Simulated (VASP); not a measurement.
# Cr (P6_3/mmc) in VASP: notebook

The runs below take Cr through single point, relaxation of cell and atoms, with PBEsol.

Everything below comes from runs of VASP 6.6.1. Logs are shortened: lines on timing, memory, paths and dates and some standing lists are left out, and cuts for length are marked.

**1. The structure**

Symmetry: P6_3/mmc, No. 194, hexagonal system. Conventional cell: a = 2.717 Å, b = 2.717 Å, c = 8.762 Å, α = 90.00°, β = 90.00°, γ = 120.00°. Cr (site symmetry -3m) has 12 Cr at 2.69 to 2.72 Å as nearest neighbours. Around Cr (site symmetry -6m2) lie 12 Cr at 2.69 to 2.72 Å.

The cell was built by a generator and needn't be a form met in nature.

**2. Single point, PBEsol, collinear spin, typed start**

INCAR reads:

```
  PREC = Accurate
  ENCUT = 520
  EDIFF = 1E-7
  ISMEAR = 0
  SIGMA = 0.1
  LREAL = False
  LASPH = True
  NELM = 150
  ALGO = Normal
  ISIF = 2
  LWAVE = False
  LCHARG = False
  ISPIN = 2
  MAGMOM = 3 3 3 3
  LORBIT = 11
  LMAXMIX = 4
  GGA = PS
  NBANDS = 36
```

KPOINTS reads:

```
regular mesh
0
Gamma
  9 9 2
```

POSCAR reads:

```
Cr
1.0
    2.7166313329      0.0000000000      0.0000000000
   -1.3583156664      2.3526717470      0.0000000000
    0.0000000000      0.0000000000      8.7616722377
Cr
4
Direct
    0.0000000000      0.0000000000      0.0000000000
    0.0000000000      0.0000000000      0.5000000000
    0.3333333333      0.6666666667      0.7500000000
    0.6666666667      0.3333333333      0.2500000000
```

Potentials or basis: VASP PAW PBE potentials, release 64 (Cr_pv).

Run with:

```
$ cat potpaw_PBE.64/Cr_pv/POTCAR > POTCAR
$ mpirun -np 1 vasp_std > vasp.out
```

OUTCAR:

```text
PREC = Accurate
   ENCUT = 520
   EDIFF = 1E-7
   ISMEAR = 0
   LREAL = False
   LASPH = True
   NELM = 150
   ISIF = 2
   ISPIN = 2
   LORBIT = 11
   GGA = PS

 ion  position               nearest neighbor table
   1  0.000  0.000  0.000-   3 2.69   4 2.69   3 2.69   4 2.69   4 2.69   3 2.69
   2  0.000  0.000  0.500-   3 2.69   4 2.69   3 2.69   4 2.69   4 2.69   3 2.69
   3  0.333  0.667  0.750-   1 2.69   2 2.69   1 2.69   2 2.69   1 2.69   2 2.69
   4  0.667  0.333  0.250-   1 2.69   2 2.69   1 2.69   2 2.69   1 2.69   2 2.69

  LATTYP: Found a hexagonal cell.
 ALAT       =     2.7166313329
 C/A-ratio  =     3.2251973728

  Lattice vectors:

 A1 = (   2.7166313329,   0.0000000000,   0.0000000000)
 A2 = (  -1.3583156664,   2.3526717470,   0.0000000000)
 A3 = (   0.0000000000,   0.0000000000,   8.7616722377)

Analysis of symmetry for initial positions (statically):
=====================================================================
 Subroutine PRICEL returns:
 Original cell was already a primitive cell.

 Routine SETGRP: Setting up the symmetry group for a
 hexagonal supercell.

 Subroutine GETGRP returns: Found 24 space group operations
 (whereof 12 operations were pure point group operations)
 out of a pool of 24 trial point group operations.

The static configuration has the point symmetry D_3d.
 The point group associated with its full space group is D_6h.

Analysis of symmetry for dynamics (positions and initial velocities):
=====================================================================
 Subroutine PRICEL returns:
 Original cell was already a primitive cell.

 Routine SETGRP: Setting up the symmetry group for a
 hexagonal supercell.

 Subroutine GETGRP returns: Found 24 space group operations
 (whereof 12 operations were pure point group operations)
 out of a pool of 24 trial point group operations.

The dynamic configuration has the point symmetry D_3d.
 The point group associated with its full space group is D_6h.

Analysis of structural, dynamic, and magnetic symmetry:
=====================================================================
 Subroutine PRICEL returns:
 Original cell was already a primitive cell.

 Routine SETGRP: Setting up the symmetry group for a
 hexagonal supercell.

 Subroutine GETGRP returns: Found 24 space group operations
 (whereof 12 operations were pure point group operations)
 out of a pool of 24 trial point group operations.

The overall configuration has the point symmetry D_3d.
 The point group associated with its full space group is D_6h.

 Subroutine INISYM returns: Found 24 space group operations
 (whereof 12 operations are pure point group operations),
 and found     1 'primitive' translations

----------------------------------------------------------------------------------------

                                     Primitive cell

  volume of cell :      55.9988

  direct lattice vectors                    reciprocal lattice vectors
     2.716631333  0.000000000  0.000000000     0.368102947  0.212524336  0.000000000
    -1.358315666  2.352671747  0.000000000     0.000000000  0.425048671  0.000000000
     0.000000000  0.000000000  8.761672238     0.000000000  0.000000000  0.114133464

  length of vectors
     2.716631333  2.716631333  8.761672238     0.425048671  0.425048671  0.114133464

  position of ions in fractional coordinates (direct lattice)
     0.000000000  0.000000000  0.000000000
     0.000000000  0.000000000  0.500000000
     0.333333333  0.666666667  0.750000000
     0.666666667  0.333333333  0.250000000

  ion indices of the primitive-cell ions
   primitive index   ion index
                 1           1
                 2           2
                 3           3
                 4           4

----------------------------------------------------------------------------------------

 KPOINTS: regular mesh

Automatic generation of k-mesh.
 Grid dimensions read from file:
 generate k-points for:    9    9    2

 Generating k-lattice:

  Cartesian coordinates                     Fractional coordinates (reciprocal lattice)
     0.040900327  0.023613815  0.000000000     0.111111111  0.000000000  0.000000000
     0.000000000  0.047227630  0.000000000     0.000000000  0.111111111  0.000000000
     0.000000000  0.000000000  0.057066732     0.000000000  0.000000000  0.500000000

  Length of vectors
     0.047227630  0.047227630  0.057066732

  Shift w.r.t. Gamma in fractional coordinates (k-lattice)
     0.000000000  0.000000000  0.000000000

 Subroutine IBZKPT returns following result:
 ===========================================

 Found     24 irreducible k-points:

 Following reciprocal coordinates:
            Coordinates               Weight
  0.000000  0.000000  0.000000      1.000000
  0.111111 -0.000000  0.000000      6.000000
  0.222222  0.000000  0.000000      6.000000
  0.333333  0.000000  0.000000      6.000000
  0.444444  0.000000  0.000000      6.000000
  0.111111  0.111111  0.000000      6.000000
[... 16 lines left out ...]
  0.333333  0.222222  0.500000     12.000000
  0.333333  0.333333  0.500000      2.000000
   k-points           NKPTS =     24   k-points in BZ     NKDIM =     24   number of bands    NBANDS=     36
   number of dos      NEDOS =    301   number of ions     NIONS =      4
   total plane-waves  NPLWV =  28000
   dimension x,y,z NGX =    20 NGY =   20 NGZ =   70
   dimension x,y,z NGXF=    40 NGYF=   40 NGZF=  140
   ions per type =               4
   NGX,Y,Z   is equivalent  to a cutoff of  12.24, 12.24, 13.28 a.u.
   NGXF,Y,Z  is equivalent  to a cutoff of  24.48, 24.48, 26.56 a.u.
 SYSTEM =  unknown system
   PREC   = accura    normal or accurate (medium, high low for compatibility)
   ISTART =      0    job   : 0-new  1-cont  2-samecut
   ICHARG =      2    charge: 1-file 2-atom 10-const
   ISPIN  =      2    spin polarized calculation?
   LNONCOLLINEAR =      F non collinear calculations
   LSORBIT =      F    spin-orbit coupling
   LASPH  =      T    aspherical Exc in radial PAW
   ENCUT  =  520.0 eV  38.22 Ry    6.18 a.u.   5.05  5.05 16.29*2*pi/ulx,y,z
   NELM   =    150;   NELMIN=  2; NELMDL= -5     # of ELM steps
   EDIFF  = 0.1E-06   stopping-criterion for ELM
   LREAL  =      F    real-space projection
[... 7 lines left out ...]
   TEBEG  =    0.0;   TEEND  =   0.0 temperature during run
   PSTRESS=    0.0 pullay stress
   NELECT =      48.0000    total number of electrons
   NUPDOWN=      -1.0000    fix difference up-down
   EMIN   =  10.00;   EMAX   =-10.00  energy-range for DOS
   EFERMI =   0.00;   METHOD = LEGACY
   ISMEAR =     0;   SIGMA  =   0.10  broadening in eV -4-tet -1-fermi 0-gaus
   EFERMI_NEDOS =   21; number of points for ismear=-14 and -15
   IALGO  =     38    algorithm
   IMIX   =      4    mixing-type and parameters
     AMIX     =   0.40;   BMIX     =  1.00
     AMIX_MAG =   1.60;   BMIX_MAG =  1.00
  volume/ion in A,a.u.               =      14.00        94.47
  Fermi-wavevector in a.u.,A,eV,Ry     =   1.555114  2.938739 32.904051  2.418380
  Thomas-Fermi vector in A             =   2.659102
   LORBIT       =     11    0 simple, 1 ext, 2 COOP (PROOUT), +10 PAW based schemes
   GGA     = PS    functional components
   LHFCALC =     F    Hartree Fock is set to
   AEXX    =    0.0000 exact exchange contribution
   IVDW    =     0    specifies the selected vdW correction
   LEPSILON=     F    determine dielectric tensor
   LRPA    =     F    only Hartree local field effects (RPA)
 spin polarized calculation
 Gauss-broadening in eV      SIGMA  =   0.10
  energy-cutoff  :      520.00
  volume of cell :       56.00
 maximum number of plane-waves:      1533
   NGX = 11   NGY = 11   NGZ = 33

 number of electron      48.0000000 magnetization      12.0000000

 number of electron      48.0000007 magnetization       3.0125750

 Free energy of the ion-electron system (eV)
  ---------------------------------------------------
  ext. energy  EPLUGINS =         0.00000000
  ---------------------------------------------------
  free energy    TOTEN  =       -37.97780219 eV

  energy without entropy =      -37.94183657  energy(sigma->0) =      -37.95981938

 E-fermi :   8.1871     XC(G=0): -12.7180

 val. band max:        8.1745611532   @ k =   0.0000   0.0000   0.0000
 cond. band min:       8.1877253117   @ k =   0.3333   0.0000   0.0000
 fundamental gap:      0.0131641585
 Fermi energy:         8.1870872300

 spin component 1

 k-point     1 :       0.0000    0.0000    0.0000
  band No.  band energies     occupation
      1     -35.1821      1.00000
      2     -35.0737      1.00000
      3     -34.9495      1.00000
      4     -34.9495      1.00000
      5     -34.9473      1.00000
      6     -34.9473      1.00000
[... 28 lines left out ...]
     35       9.8709      0.00000
     36       9.8709      0.00000
[... 865 lines left out ...]
      5     -35.0414      1.00000
      6     -35.0414      1.00000
[... 28 lines left out ...]
     35      14.3978      0.00000
     36      14.3978      0.00000
 Fermi energy:         8.1870872300

 spin component 2

 k-point     1 :       0.0000    0.0000    0.0000
  band No.  band energies     occupation
      1     -34.5949      1.00000
      2     -34.5145      1.00000
      3     -34.2502      1.00000
      4     -34.2502      1.00000
      5     -34.2480      1.00000
      6     -34.2480      1.00000
[... 28 lines left out ...]
     35      10.5127      0.00000
     36      10.5127      0.00000
[... 866 lines left out ...]
      6     -34.4715      1.00000
[... 28 lines left out ...]
     35      14.7471      0.00000
     36      14.7471      0.00000

------------------------ aborting loop because EDIFF is reached ----------------------------------------

  FORCE on cell =-STRESS in cart. coord.  units (eV):
  Direction    XX          YY          ZZ          XY          YZ          ZX
  --------------------------------------------------------------------------------------
  -------------------------------------------------------------------------------------
  Total      -10.9700855    -10.9700855    -10.8263835     -0.0000000     -0.0000000     -0.0000000
  in kB     -313.8640310   -313.8640310   -309.7525891     -0.0000000     -0.0000000     -0.0000000
  external PRESSURE =    -312.4935503 kB  Pullay stress =       0.0000000 kB

 VOLUME and BASIS-vectors are now :
 -----------------------------------------------------------------------------
  energy-cutoff  :      520.00
  volume of cell :       56.00
      direct lattice vectors                 reciprocal lattice vectors
     2.716631333  0.000000000  0.000000000     0.368102947  0.212524336  0.000000000
    -1.358315666  2.352671747  0.000000000     0.000000000  0.425048671  0.000000000
     0.000000000  0.000000000  8.761672238     0.000000000  0.000000000  0.114133464

 POSITION                                       TOTAL-FORCE (eV/Angst)
 -----------------------------------------------------------------------------------
      0.00000      0.00000      0.00000         0.000000      0.000000      0.000000
      0.00000      0.00000      4.38084         0.000000      0.000000      0.000000
     -0.00000      1.56845      6.57125         0.000000     -0.000000      0.000000
      1.35832      0.78422      2.19042        -0.000000      0.000000      0.000000
 -----------------------------------------------------------------------------------
    total drift:                                0.000000     -0.000000      0.000000

  FREE ENERGIE OF THE ION-ELECTRON SYSTEM (eV)
  ---------------------------------------------------
  free  energy   TOTEN  =       -37.9778021889 eV

  energy  without entropy=      -37.9418365735  energy(sigma->0) =      -37.95981938

 total charge

# of ion       s       p       d       tot
------------------------------------------
    1        0.379   6.289   4.051  10.719
    2        0.379   6.289   4.051  10.719
    3        0.378   6.283   4.056  10.717
    4        0.378   6.283   4.056  10.717
--------------------------------------------------
tot          1.513  25.144  16.214  42.872

 magnetization (x)

# of ion       s       p       d       tot
------------------------------------------
    1        0.006   0.025   1.238   1.269
    2        0.006   0.025   1.238   1.269
    3       -0.004   0.008   0.129   0.133
    4       -0.004   0.008   0.129   0.133
--------------------------------------------------
tot          0.005   0.065   2.735   2.805
```

It took 70 s on 1 thread of Intel Xeon 6975P-C (Granite Rapids), shared host; peak memory 0.22 GiB.

Results:

- Free energy: -37.9778 eV
- Pressure: -31.2 GPa
- Band gap on the k mesh: none (metal or under the smearing width)
- Net moment: 3.01 μB per cell
- Site moments: Cr +1.27, +0.13 μB
- Valence electrons inside the program's atomic spheres: Cr 10.72

Stress tensor (GPa, compression positive):
```
-31.39   0.00   0.00
  0.00 -31.39   0.00
  0.00   0.00 -30.98
```

Levels at points of the mesh, in eV from the Fermi level:
Spin up:
| k point | band 23 | band 24 | band 25 | band 26 | band 27 | band 28 | band 29 | band 30 |
| --- | --- | --- | --- | --- | --- | --- | --- | --- |
| (0.00, 0.00, 0.00) | -0.54 | -0.43 | -0.43 | -0.17 | -0.17 | 0.24 | 0.24 | 0.50 |
| (0.00, 0.00, 0.50) | -0.51 | -0.51 | -0.40 | -0.40 | -0.40 | -0.40 | 0.59 | 0.59 |
Spin down:
| k point | band 19 | band 20 | band 21 | band 22 | band 23 | band 24 | band 25 | band 26 |
| --- | --- | --- | --- | --- | --- | --- | --- | --- |
| (0.00, 0.00, 0.00) | -0.25 | -0.25 | -0.02 | -0.02 | -0.01 | -0.01 | 0.04 | 0.46 |
| (0.00, 0.00, 0.50) | -0.14 | -0.14 | -0.14 | -0.14 | -0.02 | -0.02 | 0.18 | 0.18 |

Caveat: the pressure on the cell as given is tens of GPa; the PAW data sets were made with another functional, which shifts forces and pressure a little.

**3. Single point, PBEsol, collinear spin, typed start**

This run uses another cell than the first one, of 11.46 Å³/atom, 0.819 times its volume.

INCAR reads:

```
SYSTEM = Cr
ALGO = Normal ; EDIFF = 1E-6
ENCUT = 520 ; GGA = PS
ISIF = 2 ; ISMEAR = 0
ISPIN = 2 ; LASPH = .True.
LCHARG = .True. ; LELF = .True.
LMAXMIX = 4 ; LORBIT = 11
LREAL = .False. ; LVHAR = .True.
LWAVE = .False. ; MAGMOM = 1.29 1.29 0.25 0.25
NBANDS = 36 ; NELM = 150
PREC = Accurate ; SIGMA = 0.1
```

KPOINTS reads:

```
k-points
0
Gamma
  9 9 2
  0 0 0
```

POSCAR reads:

```
Cr
1.0
    2.4712147666      0.0000000000      0.0000000000
   -1.2356073833      2.1401347661      0.0000000000
    0.0000000000      0.0000000000      8.6675100471
Cr
4
Direct
    0.0000000000      0.0000000000      0.0000000000
    0.0000000000      0.0000000000      0.5000000000
    0.3333333333      0.6666666667      0.7500000000
    0.6666666667      0.3333333333      0.2500000000
```

Potentials or basis: VASP PAW PBE potentials, release 64 (Cr_pv).

Run with:

```
$ cat potpaw_PBE.64/Cr_pv/POTCAR > POTCAR
$ mpirun -np 1 vasp_std > vasp.out
```

OUTCAR:

```text
SYSTEM = Cr
   EDIFF = 1E-6
   ENCUT = 520
   GGA = PS
   ISIF = 2
   ISMEAR = 0
   ISPIN = 2
   LASPH = .True.
   LORBIT = 11
   LREAL = .False.
   NELM = 150
   PREC = Accurate

 ion  position               nearest neighbor table
   1  0.000  0.000  0.000-   3 2.59   4 2.59   4 2.59   3 2.59   4 2.59   3 2.59
   2  0.000  0.000  0.500-   3 2.59   4 2.59   4 2.59   3 2.59   4 2.59   3 2.59
   3  0.333  0.667  0.750-   1 2.59   2 2.59   1 2.59   2 2.59   1 2.59   2 2.59
   4  0.667  0.333  0.250-   1 2.59   2 2.59   1 2.59   2 2.59   1 2.59   2 2.59

  LATTYP: Found a hexagonal cell.
 ALAT       =     2.4712147666
[... 2102 lines left out ...]
     2.471214767  0.000000000  0.000000000     0.404659285  0.233630147  0.000000000
    -1.235607383  2.140134766  0.000000000     0.000000000  0.467260294  0.000000000
     0.000000000  0.000000000  8.667510047     0.000000000  0.000000000  0.115373388

 POSITION                                       TOTAL-FORCE (eV/Angst)
 -----------------------------------------------------------------------------------
      0.00000      0.00000      0.00000        -0.000000      0.000000     -0.000000
      0.00000      0.00000      4.33376        -0.000000      0.000000     -0.000000
     -0.00000      1.42676      6.50063         0.000000      0.000000     -0.000000
      1.23561      0.71338      2.16688        -0.000000     -0.000000      0.000000
 -----------------------------------------------------------------------------------
    total drift:                               -0.000000      0.000000      0.000000

  FREE ENERGIE OF THE ION-ELECTRON SYSTEM (eV)
  ---------------------------------------------------
  free  energy   TOTEN  =       -39.3297343267 eV

  energy  without entropy=      -39.2964356799  energy(sigma->0) =      -39.31308500

 total charge

# of ion       s       p       d       tot
------------------------------------------
    1        0.444   6.394   4.260  11.099
    2        0.444   6.394   4.260  11.099
    3        0.444   6.396   4.252  11.093
    4        0.444   6.396   4.252  11.093
--------------------------------------------------
tot          1.777  25.581  17.025  44.383

 magnetization (x)

# of ion       s       p       d       tot
------------------------------------------
    1       -0.000   0.000   0.000   0.000
    2       -0.000   0.000   0.000   0.000
    3       -0.000   0.000   0.000   0.000
    4       -0.000   0.000   0.000   0.000
--------------------------------------------------
tot         -0.000   0.000   0.000   0.000
```

stdout:

```text
POSCAR found type information on POSCAR Cr
 POSCAR found :  1 types and       4 ions
 scaLAPACK will be used
 -----------------------------------------------------------------------------
|                                                                             |
|                                                                             |
|     You enforced a specific xc type in the INCAR file but a different       |
|     I HOPE YOU KNOW WHAT YOU ARE DOING!                                     |
|                                                                             |
 -----------------------------------------------------------------------------

 LDA part: xc-table for (Slater+PW92), standard interpolation
 POSCAR, INCAR and KPOINTS ok, starting setup
 FFT: planning ... GRIDC
 FFT: planning ... GRID_SOFT
 FFT: planning ... GRID
 WAVECAR not read
 entering main loop
```

It took 38 s on 1 thread of Intel Xeon 6975P-C (Granite Rapids), shared host; peak memory 0.19 GiB.

What came out:

| Quantity | Value |
| --- | --- |
| Free energy | -39.3297 eV |
| Pressure | -0.5 GPa |
| Band gap on the k mesh | none (metal or under the smearing width) |
| Net moment | 0.00 μB per cell |
| Valence electrons inside the program's atomic spheres | Cr 11.10, 11.09 |

Caveat: the k mesh is coarse (spacing up to 0.36 Å⁻¹), so the values aren't converged; the PAW data sets were made with another functional, which shifts forces and pressure a little.

[end of part 1 of 2]
